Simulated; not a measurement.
input.yaml

```yaml
crystal:
  lattice:
    - [2.6413472993, 0.0, 0.0]
    - [-1.3206736496, 2.2874738614, 0.0]
    - [0.0, 0.0, 4.1611164405]
  atoms:
    - { symbol: Ru, position: [0.3333333333, 0.6666666667, 0.25] }
    - { symbol: Ru, position: [0.6666666667, 0.3333333333, 0.75] }
hamiltonian:
  xc: lda
  pseudopotentials:
    kind: paw
    paw:
      Ru: "pseudopotentials/Ru.paw"
basis:
  ecutwfc: 420
  fft_grid_basis: typed
kpoints:
  mp_grid: { grid: [22, 22, 12], shift: [0, 0, 0] }
magnetization:
  spin_polarized: false
scf:
  occupations: { method: fermi_dirac, width: 0.1 }
output:
  stress: true
```

Terminal output

```
Warning: the record states the generating functional pbe (its physics header spells it `PBE`), which answers neither for hamiltonian.xc's functional nor for the lda family's — results may be inconsistent (PPs are generated against a specific XC)
Engine: dft, x86_64-unknown-linux-gnu
Pseudopotentials: kind: paw
Pseudopotential: Ru, paw, valence charge 16, recommended cutoff 420 eV (normal) 
Functional definition: SPW92
  exchange = slater_x
  correlation = pw_c
Crystal: 2 atoms, lattice volume = 25.142 Å³
Basis set: ecut = 420 eV, 511 PW (Γ)
Bands: 20, of which v1, the nominal top of the filled ones, is band 16 counted from 1 (15 counted from 0)
Symmetry: 24 space group operations
Space group: P63/mmc (ITA 194), of the structure as read, at distance tolerance 2.9e-5 Å
k-points: 364 of 5808
Non-local potential: Ru, projectors of the file, l = 0: 3, l = 1: 2, l = 2: 2, l = 3: 1
PAW form: soft (Blöchl's): semilocal exchange-correlation on the pseudo side does not see the compensation charge
PAW frozen core: Ru, regenerated for the run's functional, and the local potential with it (the file was generated under x = pbe(κ = 0.804, μ = 0.2195149727645171), c = pbe(β = 0.06672455060314922))
PAW one-centre angular grid: Ru, 590 points (default); XC on 64 Gauss nodes
Initial density: superposition of atomic densities (neutral atoms: chi_scale 0, normalization atom), corrected by the library's trained network
Initial wavefunctions: pseudopotential atomic-orbital guess
Functional: x = slater, c = lda
SCF iter   1: F=—  HF=-11516.568263 eV  |F-HF|=—  |Δ(HF+E_count)|=         —  Δρ=1.06e-2  dr2=1.30e-2  ethr=1.77e-3  ⟨swp⟩=5.0  Hψ=67401  notcnv=0  defer=68
automatic band count: the SCF goes on with 24 bands, as 20 were too few: the levels above may hold too much charge
SCF iter   2: F=—  HF=-11516.566166 eV  |F-HF|=—  |Δ(HF+E_count)|=   2.10e-3  Δρ=5.69e-3  dr2=3.47e-3  ethr=4.08e-5  ⟨swp⟩=2.2  Hψ=13361  notcnv=0  defer=84
SCF iter   3: F=—  HF=-11516.565668 eV  |F-HF|=—  |Δ(HF+E_count)|=   4.99e-4  Δρ=3.67e-4  dr2=1.29e-5  ethr=1.09e-5  ⟨swp⟩=2.0  Hψ=11061  notcnv=0  defer=84
SCF iter   4: F=—  HF=-11516.565671 eV  |F-HF|=—  |Δ(HF+E_count)|=   3.04e-6  Δρ=6.75e-5  dr2=6.67e-7  ethr=4.03e-8  ⟨swp⟩=2.0  Hψ=14204  notcnv=0  defer=84
iter 5 did not close the SCF: its close was put off for the readings that it lacked (scf_convergence_deferred on its scf_iter line)
SCF iter   5: F=-11516.565671 eV  HF=-11516.565671 eV  |F-HF|=1.09e-8  |Δ(HF+E_count)|=   4.83e-8  Δρ=1.10e-5  dr2=1.51e-8  ethr=2.09e-9  ⟨swp⟩=2.7  Hψ=14873  notcnv=0  defer=84
SCF iter   6: F=-11516.565671 eV  HF=-11516.565671 eV  |F-HF|=5.66e-10  |Δ(HF+E_count)|=   5.90e-9  Δρ=2.92e-6  dr2=8.87e-10  ethr=4.72e-11  ⟨swp⟩=2.0  Hψ=28422  notcnv=0
SCF 1 converged in 6 iterations: F = -11516.565671 eV  dr2 = 8.87e-10
SCF converged after 6 iterations
Free energy (F): -11516.565671 eV
Harris-Foulkes:  -11516.565671 eV  (|F-HF|=5.66e-10)
Internal energy: -11516.520327 eV  (E = F + TS)
E sigma→0 (E₀):  -11516.542999 eV
Entropy (-TS):   -0.045344 eV (-22.672 meV/atom)
Fermi energy:    25.528233 eV
--- Per-component energies (eV) ---
  E_band       = -48.526477
  E_kinetic    = 1035.601276
  E_local      = -2365.275924  (includes V_loc(G=0)·N_el)
  E_nonlocal   = 697.288414
  E_hartree    = 757.574718
  E_xc         = -381.807262
  E_vxc        = -481.392897  (∫ρ·V_xc dr)
  E_paw        = -6683.021740  (= ΣΔE_a)
  E_vpaw       = -449.896943  (= ΣTr[D̂ρ^β])
  E_aug_tail   = -0.000470  (compensation charges beyond the density's cutoff)
  E_ewald      = -4578.022709
  E_core_change = 1.143370  (= ΣΔE_core)
  E_smearing   = -0.045344  (= −TS)
  E_closure    = 0.000000  (closes the sum)
  Σ components = -11516.565671   (vs F -11516.565671, Δ=0.00e0)
--- Stress (GPa, compression-positive) ---
       15.713015       0.000000       0.000000
        0.000000      15.713015      -0.000000
        0.000000      -0.000000      17.867212
  P = ⅓ Tr σ = 16.4311 GPa (164.311 kbar)
```

The run behind this (2 atoms in its input) needed 27 s (wall time) on one thread (processor not recorded). The program was a development build.
